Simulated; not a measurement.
C (diamond): a relaxation of cell and atoms (PBEsol). It starts from a supercell of the PBEsol minimum, slightly strained and with each coordinate displaced at random by about 0.06 Å.

```yaml
crystal:
  lattice:
    - [-0.020196815, 3.6218465169, 3.5275023037]
    - [3.6180593515, -0.0309708429, 3.5382763316]
    - [3.6037254153, 3.6182866086, -0.0166369067]
  atoms:
    - { symbol: C, position: [-0.00548291, 0.0195183299, -0.0022012208] }
    - { symbol: C, position: [0.1257516847, 0.1208644529, 0.1356639404] }
    - { symbol: C, position: [-0.0041324967, 0.0069924451, 0.4826711061] }
    - { symbol: C, position: [0.1300949257, 0.1190810176, 0.6104904019] }
    - { symbol: C, position: [-0.0120002271, 0.4911129753, 0.0047433955] }
    - { symbol: C, position: [0.1361860756, 0.5945146865, 0.1366812052] }
    - { symbol: C, position: [-0.007882108, 0.5078040791, 0.5000800782] }
    - { symbol: C, position: [0.1330178947, 0.6278831714, 0.6190921465] }
    - { symbol: C, position: [0.5109080378, -0.0064954134, -0.0200092538] }
    - { symbol: C, position: [0.6285588133, 0.1189128799, 0.1161084546] }
    - { symbol: C, position: [0.4887569551, 0.0068234382, 0.5197894488] }
    - { symbol: C, position: [0.6302295381, 0.1273235312, 0.6089273215] }
    - { symbol: C, position: [0.5114111264, 0.5086977107, -0.0057812806] }
    - { symbol: C, position: [0.6179150447, 0.6321441103, 0.1168676488] }
    - { symbol: C, position: [0.5104938929, 0.4977393957, 0.4959072269] }
    - { symbol: C, position: [0.6458062052, 0.6060578655, 0.6058720778] }
kpoints:
  mp_grid: { grid: [4, 4, 4] }
hamiltonian:
  xc: pbesol
scf:
  occupations: { method: fermi_dirac, width: 0.05 }
relax:
  f_tol: 0.01
  cell: {}
  max_steps: 120
output:
  write_density: true
  write_potential: true
  elf: true
  volumetric_format: npy
```

The trajectory has 8 recorded frames, each with positions in Å and forces in eV/Å. The last, and any step after a large change of cell, is solved on a basis re-selected at its cell; pressure is positive in compression.

Step 1: energy 0.0 meV/atom from step 1, largest force component 6.526 eV/Å, pressure -9.84 GPa
```xyz
16
Lattice="-0.0202 3.6218 3.5275 3.6181 -0.0310 3.5383 3.6037 3.6183 -0.0166" Properties=species:S:1:pos:R:3:forces:R:3 pbc="T T T"
C     0.0628   -0.0284    0.0498   -3.4027    0.6112   -2.7528
C     0.9237    0.9426    0.8690   -3.1615   -3.8694    1.2758
C     1.7648    1.7313    0.0021    0.6704    4.0074   -0.6244
C     2.6283    2.6764    0.8701    4.0660    1.2777   -0.2219
C     1.7942   -0.0415    1.6953    0.3311    1.6275    3.5945
C     2.6408    0.9694    2.5817    1.8448   -3.4166    2.8285
C     3.6396    1.7652    1.7606   -3.7837    2.2917    1.3646
C     4.5001    2.7024    2.6805    0.2027   -0.4151   -1.9936
C    -0.1059    1.7782    1.7796    3.6756    0.9382    0.4520
C     0.8360    2.6930    2.6361    1.8574    1.0111    1.3896
C     1.8880    3.6507    1.7396   -6.3281   -3.0275   -0.0621
C     2.6423    4.4819    2.6635    1.5119    0.8714   -0.5554
C     1.8093    1.8156    3.6040   -3.0266   -1.7403   -4.6250
C     2.6958    2.6413    4.4145   -0.7143    2.1845    0.7346
C     3.5777    3.6279    3.5537   -0.2697   -2.4151   -1.0616
C     4.3631    4.5125    4.4124    6.5265    0.0631    0.2571
```

Step 2: energy -157.7 meV/atom from step 1, largest force component 2.659 eV/Å, pressure -6.36 GPa
```xyz
16
Lattice="0.0010 3.5218 3.5731 3.5634 -0.0483 3.6242 3.5440 3.5518 -0.0299" Properties=species:S:1:pos:R:3:forces:R:3 pbc="T T T"
C     0.0000   -0.0157    0.0071   -1.3119    0.5943   -0.1621
C     0.8836    0.8747    0.8744   -1.0483   -0.3300    1.4704
C     1.7412    1.7454    0.0046    0.4768    1.2598   -1.0145
C     2.6279    2.6493    0.8871    0.9100   -0.4204   -0.0191
C     1.7609   -0.0226    1.8025    0.0275   -0.2918    0.4503
C     2.6508    0.8709    2.6955    0.0723   -1.1946    0.6598
C     3.5429    1.7207    1.7990   -0.7766    1.5561    0.2009
C     4.4253    2.6194    2.6945    0.0659    0.1764    0.1118
C    -0.0447    1.7637    1.7938    0.9501   -0.6172   -0.0674
C     0.8490    2.6315    2.7075    1.2460   -0.0845   -0.9364
C     1.7903    3.5248    1.7890   -2.4349   -0.1489   -0.4932
C     2.6298    4.3955    2.6676    0.7421    0.5241    0.4656
C     1.7778    1.7444    3.6097   -1.3724   -0.7984   -0.4852
C     2.6441    2.5871    4.4979    0.4043    1.3503    0.2561
C     3.5421    3.5189    3.5952   -0.6103   -1.0483   -0.6126
C     4.3800    4.3926    4.4793    2.6595   -0.5269    0.1756
```

Step 3: energy -189.3 meV/atom from step 1, largest force component 0.106 eV/Å, pressure +0.17 GPa
```xyz
16
Lattice="0.0001 3.5510 3.5488 3.5567 -0.0053 3.5543 3.5537 3.5534 -0.0023" Properties=species:S:1:pos:R:3:forces:R:3 pbc="T T T"
C    -0.0211   -0.0073    0.0040   -0.0602    0.0019   -0.0028
C     0.8658    0.8795    0.8915    0.0845    0.0298    0.0197
C     1.7564    1.7682    0.0031   -0.0633    0.0157   -0.0216
C     2.6447    2.6556    0.8905   -0.0066    0.0161   -0.0006
C     1.7585   -0.0095    1.7807   -0.0896    0.0104   -0.0138
C     2.6455    0.8777    2.6677    0.0466    0.0129    0.0580
C     3.5349    1.7676    1.7803   -0.0276   -0.0559   -0.0380
C     4.4232    2.6545    2.6659    0.0424   -0.0388    0.0829
C    -0.0210    1.7671    1.7803   -0.0805    0.0217   -0.0761
C     0.8670    2.6557    2.6662   -0.0004   -0.0651    0.0353
C     1.7538    3.5428    1.7782    0.0732    0.0346   -0.0436
C     2.6432    4.4300    2.6651    0.0584    0.0302    0.0213
C     1.7569    1.7653    3.5561   -0.0047   -0.0057   -0.0188
C     2.6448    2.6541    4.4427    0.0856   -0.1061    0.0415
C     3.5345    3.5402    3.5548   -0.0241    0.0616   -0.0293
C     4.4236    4.4280    4.4425   -0.0337    0.0365   -0.0140
```

Step 4: energy -189.4 meV/atom from step 1, largest force component 0.009 eV/Å, pressure -0.01 GPa
```xyz
16
Lattice="-0.0002 3.5550 3.5543 3.5547 0.0000 3.5541 3.5548 3.5549 -0.0001" Properties=species:S:1:pos:R:3:forces:R:3 pbc="T T T"
C    -0.0215   -0.0077    0.0042   -0.0007   -0.0034   -0.0053
C     0.8671    0.8811    0.8926    0.0010   -0.0073    0.0047
C     1.7561    1.7694    0.0041   -0.0008    0.0064   -0.0018
C     2.6447    2.6581    0.8925    0.0008    0.0076    0.0055
C     1.7561   -0.0075    1.7810   -0.0009   -0.0060    0.0058
C     2.6448    0.8813    2.6696   -0.0020   -0.0086    0.0059
C     3.5337    1.7697    1.7811   -0.0035   -0.0016   -0.0007
C     4.4224    2.6583    2.6696   -0.0053    0.0029    0.0000
C    -0.0217    1.7695    1.7815    0.0062    0.0042   -0.0033
C     0.8669    2.6582    2.6700    0.0051    0.0046   -0.0021
C     1.7559    3.5467    1.7814   -0.0046    0.0022   -0.0046
C     2.6445    4.4355    2.6699    0.0013    0.0012   -0.0043
C     1.7559    1.7697    3.5585   -0.0013   -0.0024   -0.0053
C     2.6447    2.6583    4.4469   -0.0037    0.0012    0.0022
C     3.5334    3.5469    3.5583    0.0022    0.0006   -0.0003
C     4.4220    4.4357    4.4468    0.0059   -0.0017    0.0035
```

Step 5: energy -189.4 meV/atom from step 1, largest force component 0.000 eV/Å, pressure 0.00 GPa
```xyz
16
Lattice="-0.0002 3.5548 3.5540 3.5548 -0.0003 3.5541 3.5547 3.5548 -0.0002" Properties=species:S:1:pos:R:3:forces:R:3 pbc="T T T"
C    -0.0214   -0.0079    0.0041    0.0005   -0.0001    0.0001
C     0.8673    0.8808    0.8926   -0.0001   -0.0001   -0.0003
C     1.7560    1.7695    0.0040    0.0002   -0.0003    0.0002
C     2.6446    2.6582    0.8925   -0.0001   -0.0001    0.0000
C     1.7560   -0.0080    1.7812    0.0003   -0.0001    0.0000
C     2.6447    0.8806    2.6697   -0.0001    0.0001   -0.0004
C     3.5334    1.7694    1.7811    0.0002   -0.0001    0.0002
C     4.4220    2.6580    2.6696   -0.0003    0.0000   -0.0003
C    -0.0215    1.7695    1.7811    0.0003    0.0000    0.0002
C     0.8672    2.6582    2.6696    0.0000    0.0003   -0.0001
C     1.7559    3.5469    1.7810    0.0000   -0.0001    0.0005
C     2.6445    4.4356    2.6695   -0.0004   -0.0001   -0.0001
C     1.7559    1.7694    3.5582    0.0001    0.0002    0.0001
C     2.6446    2.6580    4.4467   -0.0004    0.0004   -0.0003
C     3.5333    3.5468    3.5581    0.0000   -0.0001    0.0003
C     4.4219    4.4354    4.4466   -0.0003    0.0001    0.0000
```

Step 6: energy -188.2 meV/atom from step 1, largest force component 0.001 eV/Å, pressure -0.30 GPa
```xyz
16
Lattice="-0.0002 3.5548 3.5540 3.5548 -0.0003 3.5541 3.5547 3.5548 -0.0002" Properties=species:S:1:pos:R:3:forces:R:3 pbc="T T T"
C    -0.0214   -0.0079    0.0041    0.0000   -0.0002   -0.0005
C     0.8673    0.8808    0.8926    0.0004    0.0000    0.0003
C     1.7560    1.7695    0.0040   -0.0002   -0.0004   -0.0003
C     2.6446    2.6582    0.8925    0.0003    0.0001    0.0005
C     1.7560   -0.0080    1.7812   -0.0001   -0.0002   -0.0005
C     2.6447    0.8806    2.6697    0.0003    0.0002    0.0002
C     3.5334    1.7694    1.7811   -0.0003   -0.0002   -0.0004
C     4.4220    2.6580    2.6696    0.0001    0.0001    0.0002
C    -0.0215    1.7695    1.7811   -0.0001   -0.0001   -0.0003
C     0.8672    2.6582    2.6696    0.0004    0.0004    0.0004
C     1.7559    3.5469    1.7810   -0.0004   -0.0003   -0.0001
C     2.6445    4.4356    2.6695    0.0001    0.0000    0.0005
C     1.7559    1.7694    3.5582   -0.0003    0.0000   -0.0004
C     2.6446    2.6580    4.4467    0.0001    0.0005    0.0003
C     3.5333    3.5468    3.5581   -0.0005   -0.0002   -0.0003
C     4.4219    4.4354    4.4466    0.0002    0.0002    0.0005
```

Step 7: energy -188.2 meV/atom from step 1, largest force component 0.000 eV/Å, pressure 0.00 GPa
```xyz
16
Lattice="0.0000 3.5539 3.5538 3.5539 0.0000 3.5538 3.5538 3.5539 0.0000" Properties=species:S:1:pos:R:3:forces:R:3 pbc="T T T"
C    -0.0213   -0.0079    0.0041   -0.0001    0.0001   -0.0003
C     0.8671    0.8806    0.8926   -0.0002   -0.0001   -0.0001
C     1.7556    1.7691    0.0041    0.0000    0.0000   -0.0001
C     2.6440    2.6575    0.8926    0.0001    0.0002    0.0000
C     1.7556   -0.0079    1.7810    0.0002    0.0000    0.0001
C     2.6440    0.8806    2.6695    0.0002   -0.0001    0.0002
C     3.5325    1.7690    1.7810    0.0000   -0.0002    0.0000
C     4.4210    2.6575    2.6695    0.0000    0.0000   -0.0001
C    -0.0214    1.7691    1.7810    0.0002    0.0000    0.0000
C     0.8671    2.6575    2.6695    0.0001    0.0003    0.0000
C     1.7556    3.5460    1.7810   -0.0004   -0.0001    0.0000
C     2.6440    4.4344    2.6695   -0.0002    0.0000    0.0000
C     1.7556    1.7691    3.5580   -0.0001   -0.0002   -0.0001
C     2.6440    2.6575    4.4464   -0.0001    0.0002    0.0000
C     3.5325    3.5460    3.5579    0.0000   -0.0001    0.0001
C     4.4209    4.4344    4.4464    0.0003    0.0000    0.0002
```

Step 8: energy -188.2 meV/atom from step 1, largest force component 0.000 eV/Å, pressure 0.00 GPa
```xyz
16
Lattice="0.0000 3.5539 3.5538 3.5539 0.0000 3.5538 3.5538 3.5539 0.0000" Properties=species:S:1:pos:R:3:forces:R:3 pbc="T T T"
C    -0.0213   -0.0079    0.0041   -0.0001    0.0001   -0.0003
C     0.8671    0.8806    0.8926   -0.0002   -0.0001   -0.0001
C     1.7556    1.7691    0.0041    0.0000    0.0000   -0.0001
C     2.6440    2.6575    0.8926    0.0001    0.0002    0.0000
C     1.7556   -0.0079    1.7810    0.0002    0.0000    0.0001
C     2.6440    0.8806    2.6695    0.0002   -0.0001    0.0002
C     3.5325    1.7690    1.7810    0.0000   -0.0002    0.0000
C     4.4210    2.6575    2.6695    0.0000    0.0000    0.0000
C    -0.0214    1.7691    1.7810    0.0002    0.0000    0.0000
C     0.8671    2.6575    2.6695    0.0001    0.0003    0.0000
C     1.7556    3.5460    1.7810   -0.0004   -0.0001    0.0000
C     2.6440    4.4344    2.6695   -0.0002    0.0000    0.0000
C     1.7556    1.7691    3.5580   -0.0001   -0.0002   -0.0001
C     2.6440    2.6575    4.4464   -0.0001    0.0002    0.0000
C     3.5325    3.5460    3.5579    0.0000   -0.0002    0.0001
C     4.4209    4.4344    4.4464    0.0003    0.0000    0.0002
```

In 6 steps the volume changed by -3.7 %; between the first SCF and the last, each on a basis chosen for its cell, the energy fell by 188 meV an atom. Final cell: space group Fd-3m (No. 227), cubic; conventional cell a = 3.554 Å, 5.61 Å³ an atom. C is surrounded by 4 C at 1.54 Å.

Wall time 76 s on 1 × NVIDIA H100 80GB HBM3 with 2 threads of AMD EPYC 7R13 Processor (Zen 3) (shared host), load about 3.6 per core; peak host memory 1.3 GiB.

Calculated for a static, non-magnetic cell.
